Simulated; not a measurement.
# LaOF: a short molecular-dynamics run

A trajectory of LaOF, a distorted structure with 6 atoms that was not relaxed first: 20 steps of 1 fs under a Langevin thermostat at 100 K.

All numbers below are computed with an electronic-structure code (DFT PBE, plane waves, PAW, scalar-relativistic, no spin polarisation).

### 1 The structure to begin with

The cell holds 6 atoms (F2La2O2): a = 4.214 Å, b = 4.067 Å, c = 7.129 Å, α = 102.72°, β = 101.70°, γ = 60.36°.

Coordinates:

```
La F O
1.0
     2.15452    3.61701    0.19075
    -2.00963    3.53336    0.14239
     0.03213   -2.06361    6.82324
La F O
2 2 2
Direct
  0.17643 0.22130 0.73341
  0.74132 0.79132 0.28661
  0.32516 0.39837 0.13689
  0.60946 0.64506 0.91438
  0.14531 0.14014 0.36107
  0.91286 0.80757 0.61581
```

### 2 Dynamics

input.yaml

```yaml
crystal:
  lattice:
    - [2.15452, 3.617012, 0.190751]
    - [-2.009635, 3.533363, 0.142386]
    - [0.032135, -2.063609, 6.823239]
  atoms:
    - { symbol: La, position: [0.17643, 0.221296, 0.73341] }
    - { symbol: La, position: [0.741321, 0.791316, 0.286606] }
    - { symbol: F, position: [0.325163, 0.398369, 0.136887] }
    - { symbol: F, position: [0.609463, 0.645062, 0.914375] }
    - { symbol: O, position: [0.145311, 0.140136, 0.361075] }
    - { symbol: O, position: [0.912857, 0.807569, 0.615809] }
kpoints:
  mp_grid: { grid: [4, 4, 2] }
magnetization:
  spin_polarized: false
scf:
  occupations: { method: gaussian, width: 0.1 }
hamiltonian:
  pseudopotentials: { kind: paw }
  xc: pbe
basis:
  ecutwfc: 420
md:
  timestep: 1.0
  n_steps: 20
  ensemble: nvt_langevin
  temperature: 100.0
  initial_velocities: maxwell_boltzmann
  seed: 171544
```

On the command line:

```console
dft run input.yaml --threads 2 --pin off --max-ram 2560MiB --backend cpu --events-out ev --progress --plain --runs-dir out
```

The program printed, cut to the lines that bear on the results:

```text
Warning: md: disabling space-group detection — thermal motion breaks the input geometry's symmetry, so no spatial operation reduces the k-mesh or symmetrises the density; time reversal is kept, so that k and −k are solved as one point where they differ and the mesh holds both, and exact [...]
Warning: RAYON_NUM_THREADS=2 ignored (pool sized by the plan → 2); use --threads N
[...]
Pseudopotentials: kind: paw
Pseudopotential: La, paw, valence charge 11, recommended cutoff 420 eV (normal), La.paw
Pseudopotential: F, paw, valence charge 7, recommended cutoff 420 eV (normal), F.paw
Pseudopotential: O, paw, valence charge 6, recommended cutoff 420 eV (normal), O.paw
Functional definition: PBE
[...]
Crystal: 6 atoms, lattice volume = 102.960 Å³
Basis set: ecut = 420 eV, 1981 PW (Γ), exchange–correlation on 60×60×96 points (8 copies of the dense FFT grid, shifted against one another)
Bands: 30, of which v1, the nominal top of the filled ones, is band 24 counted from 1 (23 counted from 0)
Symmetry: 1 space group operations
k-points: 20 of 32 (time reversal used)
[...]
SCF iter   1: F=—  HF=-15263.347353 eV  |F-HF|=—  |Δ(HF+E_count)|=         —  Δρ=2.01e-3  dr2=2.01e-3  ethr=1.77e-3  ⟨swp⟩=5.5  Hψ=2607  notcnv=0
[...]
md step     0: t =     0.00 fs  T =    83.3 K  F+E_penalty+E_count = -15263.35032392 eV  E_kin = 0.064630 eV  (9 SCF iters)
[...]
md step     6: t =     6.00 fs  T =   179.6 K  F+E_penalty+E_count = -15263.43409153 eV  E_kin = 0.139286 eV  (4 SCF iters)
[...]
md step     7: t =     7.00 fs  T =   216.6 K  F+E_penalty+E_count = -15263.46262397 eV  E_kin = 0.168016 eV  (4 SCF iters)
[...]
SCF iter   2: F=—  HF=-15263.494724 eV  |F-HF|=—  |Δ(HF+E_count)|=   3.27e-7  Δρ=1.50e-5  dr2=2.67e-7  ethr=3.85e-9  ⟨swp⟩=2.1  Hψ=982  notcnv=0  defer=16
```

### 3 The output, continued

The log, continued, cut to the lines that bear on the results:

```text
SCF iter   3: F=—  HF=-15263.494724 eV  |F-HF|=—  |Δ(HF+E_count)|=   5.23e-8  Δρ=7.53e-6  dr2=4.30e-8  ethr=5.56e-10  ⟨swp⟩=2.5  Hψ=921  notcnv=0  defer=16
[...]
md step     8: t =     8.00 fs  T =   246.2 K  F+E_penalty+E_count = -15263.49472359 eV  E_kin = 0.190951 eV  (5 SCF iters)
[...]
md step    11: t =    11.00 fs  T =   366.5 K  F+E_penalty+E_count = -15263.60469468 eV  E_kin = 0.284274 eV  (5 SCF iters)
[...]
md step    14: t =    14.00 fs  T =   518.3 K  F+E_penalty+E_count = -15263.71794626 eV  E_kin = 0.401957 eV  (4 SCF iters)
[...]
md step    17: t =    17.00 fs  T =   589.8 K  F+E_penalty+E_count = -15263.81430273 eV  E_kin = 0.457443 eV  (4 SCF iters)
[...]
md step    19: t =    19.00 fs  T =   593.9 K  F+E_penalty+E_count = -15263.86265765 eV  E_kin = 0.460568 eV  (4 SCF iters)
[...]
md step    20: t =    20.00 fs  T =   611.8 K  F+E_penalty+E_count = -15263.88127515 eV  E_kin = 0.474489 eV  (8 SCF iters)
SCF converged after 8 iterations
Free energy (F): -15263.881275 eV
[...]
E sigma→0 (E₀):  -15263.881275 eV
Fermi energy:    9.418029 eV
[...]
--- Forces (eV/Å), atoms counted from 1 ---
  atom   1  La     0.60557615     0.41998729    -0.27687608
  atom   2  La     0.51145804    -0.14954434     0.22960134
  atom   3  F      0.16170439     0.03449420    -0.10864514
  atom   4  F     -0.06011249    -0.09789514    -0.15573583
  atom   5  O     -0.29808868    -0.31173502     0.11435624
  atom   6  O     -0.92054687     0.10468476     0.19731299
[...]
--- MD trajectory: 20 steps, t = 0.0 → 20.0 fs ---
  final state: T = 611.8 K   F+E_penalty+E_count = -15263.88127515 eV   E_kin = 0.474489 eV
```

Run time: 35 s. Hardware: 2 threads of Arm Neoverse V2, shared host; peak memory 0.38 GiB.

### 4 The trajectory

The trajectory, every 2 steps (energies from step 0); msd is the mean square displacement from the start, the centre of mass held:

```tsv
time (fs)	T (K)	potential energy change (meV/atom)	msd O (Å²)	msd F (Å²)	msd La (Å²)
0.0	83	0.0	0.000	0.000	0.000
2.0	99	-1.1	0.000	0.000	0.000
4.0	129	-6.2	0.000	0.000	0.000
6.0	180	-14.0	0.001	0.001	0.000
8.0	246	-24.1	0.002	0.001	0.000
10.0	327	-36.0	0.003	0.002	0.000
12.0	409	-48.8	0.006	0.003	0.000
14.0	518	-61.3	0.011	0.004	0.000
16.0	575	-72.5	0.017	0.006	0.000
18.0	590	-81.6	0.025	0.008	0.000
20.0	612	-88.5	0.034	0.011	0.000
```

time (fs), T (K) and a bar:
```
      0.0         83 
      1.0         86 
      2.0         99 #
      3.0        114 ##
      4.0        129 ###
      5.0        159 ####
      6.0        180 #####
      7.0        217 ########
      8.0        246 #########
      9.0        293 ############
     10.0        327 ##############
     11.0        367 ################
     12.0        409 ###################
     13.0        463 ######################
     14.0        518 #########################
     15.0        559 ###########################
     16.0        575 ############################
     17.0        590 #############################
     18.0        590 #############################
     19.0        594 #############################
     20.0        612 ##############################
```

### 5 Snapshots as a file

Extended XYZ, with forces in eV/Å:

```xyz
6
Lattice="2.155 3.617 0.191 -2.010 3.533 0.142 0.032 -2.064 6.823" Properties=species:S:1:pos:R:3:forces:R:3 pbc="T T T" time_fs=2.0 T=99 dE=-0.0068
La   -0.043   -0.095    5.069    0.292    0.450   -0.635
La    0.016    4.888    2.210    0.506    0.226   -0.708
F    -0.090    2.306    1.054    0.294    0.825   -0.950
F     0.052    2.601    6.448    0.193    0.001   -0.843
O     0.046    0.271    2.513   -0.315   -1.631    1.395
O     0.367    4.878    4.489   -0.970    0.129    1.741
6
Lattice="2.155 3.617 0.191 -2.010 3.533 0.142 0.032 -2.064 6.823" Properties=species:S:1:pos:R:3:forces:R:3 pbc="T T T" time_fs=5.0 T=159 dE=-0.0587
La   -0.046   -0.097    5.069    0.343    0.429   -0.632
La    0.017    4.891    2.211    0.525    0.184   -0.647
F    -0.081    2.315    1.053    0.274    0.738   -0.877
F     0.062    2.604    6.448    0.168   -0.012   -0.808
O     0.049    0.255    2.523   -0.314   -1.508    1.302
O     0.370    4.868    4.494   -0.996    0.169    1.664
6
Lattice="2.155 3.617 0.191 -2.010 3.533 0.142 0.032 -2.064 6.823" Properties=species:S:1:pos:R:3:forces:R:3 pbc="T T T" time_fs=8.0 T=246 dE=-0.1444
La   -0.049   -0.099    5.070    0.396    0.416   -0.619
La    0.016    4.894    2.211    0.544    0.133   -0.533
F    -0.072    2.328    1.047    0.250    0.615   -0.762
F     0.074    2.608    6.445    0.134   -0.030   -0.738
O     0.052    0.235    2.540   -0.310   -1.328    1.149
O     0.367    4.859    4.506   -1.014    0.193    1.503
6
Lattice="2.155 3.617 0.191 -2.010 3.533 0.142 0.032 -2.064 6.823" Properties=species:S:1:pos:R:3:forces:R:3 pbc="T T T" time_fs=10.0 T=327 dE=-0.2163
La   -0.051   -0.101    5.070    0.434    0.411   -0.592
La    0.017    4.897    2.211    0.551    0.091   -0.425
F    -0.067    2.337    1.041    0.237    0.522   -0.666
F     0.081    2.610    6.441    0.110   -0.043   -0.669
O     0.055    0.217    2.554   -0.311   -1.180    1.017
O     0.362    4.854    4.518   -1.021    0.198    1.335
6
Lattice="2.155 3.617 0.191 -2.010 3.533 0.142 0.032 -2.064 6.823" Properties=species:S:1:pos:R:3:forces:R:3 pbc="T T T" time_fs=12.0 T=409 dE=-0.2927
La   -0.052   -0.101    5.069    0.473    0.408   -0.555
La    0.017    4.899    2.211    0.553    0.045   -0.295
F    -0.061    2.346    1.035    0.224    0.425   -0.562
F     0.087    2.611    6.435    0.084   -0.055   -0.583
O     0.058    0.197    2.572   -0.313   -1.017    0.863
O     0.355    4.849    4.534   -1.022    0.194    1.132
6
Lattice="2.155 3.617 0.191 -2.010 3.533 0.142 0.032 -2.064 6.823" Properties=species:S:1:pos:R:3:forces:R:3 pbc="T T T" time_fs=15.0 T=559 dE=-0.4026
La   -0.055   -0.102    5.069    0.535    0.404   -0.474
La    0.018    4.902    2.210    0.545   -0.032   -0.076
F    -0.052    2.361    1.025    0.204    0.276   -0.395
F     0.099    2.609    6.425    0.035   -0.074   -0.430
O     0.061    0.162    2.599   -0.310   -0.752    0.600
O     0.340    4.842    4.563   -1.009    0.178    0.776
6
Lattice="2.155 3.617 0.191 -2.010 3.533 0.142 0.032 -2.064 6.823" Properties=species:S:1:pos:R:3:forces:R:3 pbc="T T T" time_fs=18.0 T=590 dE=-0.4899
La   -0.056   -0.103    5.069    0.586    0.411   -0.362
La    0.019    4.904    2.210    0.530   -0.106    0.118
F    -0.041    2.377    1.013    0.178    0.129   -0.223
F     0.111    2.605    6.410   -0.022   -0.092   -0.260
O     0.062    0.124    2.628   -0.305   -0.482    0.312
O     0.320    4.836    4.596   -0.968    0.140    0.415
6
Lattice="2.155 3.617 0.191 -2.010 3.533 0.142 0.032 -2.064 6.823" Properties=species:S:1:pos:R:3:forces:R:3 pbc="T T T" time_fs=20.0 T=612 dE=-0.5310
La   -0.056   -0.103    5.069    0.606    0.420   -0.277
La    0.019    4.906    2.210    0.511   -0.150    0.230
F    -0.035    2.388    1.005    0.162    0.034   -0.109
F     0.118    2.600    6.401   -0.060   -0.098   -0.156
O     0.062    0.099    2.647   -0.298   -0.312    0.114
O     0.303    4.832    4.617   -0.921    0.105    0.197
```

### 6 Outcome

```
                             quantity                          value
                               length               20 steps of 1 fs
     temperature, first and last step                   83 and 612 K
             temperature, second half  mean 509 K, from 327 to 612 K
        potential energy, second half    -65 meV/atom from the start
mean square displacement, second half  O 0.016, F 0.006, La 0.000 Å²
```

Against a set 100 K the second half averages 509 K, going from 327 to 612 K over that half; the potential energy of that half lies 65 meV/atom under the start, so the atoms have moved to lower-lying arrangements, and the energy set free heats the cell. The farthest move is 0.22 Å, against a mean nearest distance of 2.3 Å at the start: no atom has changed site so far. Averages from a run of 20 fs with 6 atoms are rough. The k-mesh is coarse.
